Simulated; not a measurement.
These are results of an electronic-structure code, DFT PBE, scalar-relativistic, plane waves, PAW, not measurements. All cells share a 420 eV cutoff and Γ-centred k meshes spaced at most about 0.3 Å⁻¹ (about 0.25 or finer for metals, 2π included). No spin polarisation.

These are static total energies at zero pressure.

Two relaxed structures of Mg4S:

A. Space group P-3m1 (No. 164), trigonal, a = 3.501 Å, c = 21.180 Å. Mg on a site of symmetry 3m is surrounded by 6 Mg at 3.20–3.21 Å and 6 Mg at 3.50 Å; Mg on a second site of symmetry 3m is surrounded by 6 Mg at 3.20–3.21 Å and 6 Mg at 3.50 Å; Mg on a site of symmetry -3m has 6 S at 2.55 Å; Mg on a third site of symmetry 3m is surrounded by 3 S at 2.55 Å and 3 Mg at 3.21 Å; around S lie 6 Mg at 2.55 Å; 1 more site not described.

B. Space group R-3m (No. 166), trigonal, a = 3.496 Å, c = 32.059 Å. Around Mg on its first site lie 3 S at 2.55 Å and 3 Mg at 3.22 Å; around Mg on its second site lie 6 Mg at 3.22–3.25 Å and 6 Mg at 3.50 Å; S is surrounded by 6 Mg at 2.55 Å.

Question: Which is lower in energy, and by how much?

Answer: A is lower, by 41 meV/atom. A has space group P-3m1 (No. 164), 22.5 Å³/atom and no gap on its mesh; B has space group R-3m (No. 166), 22.6 Å³/atom and no gap. Both come from invented guesses.

Cells relaxed within their symmetry can be saddle points.
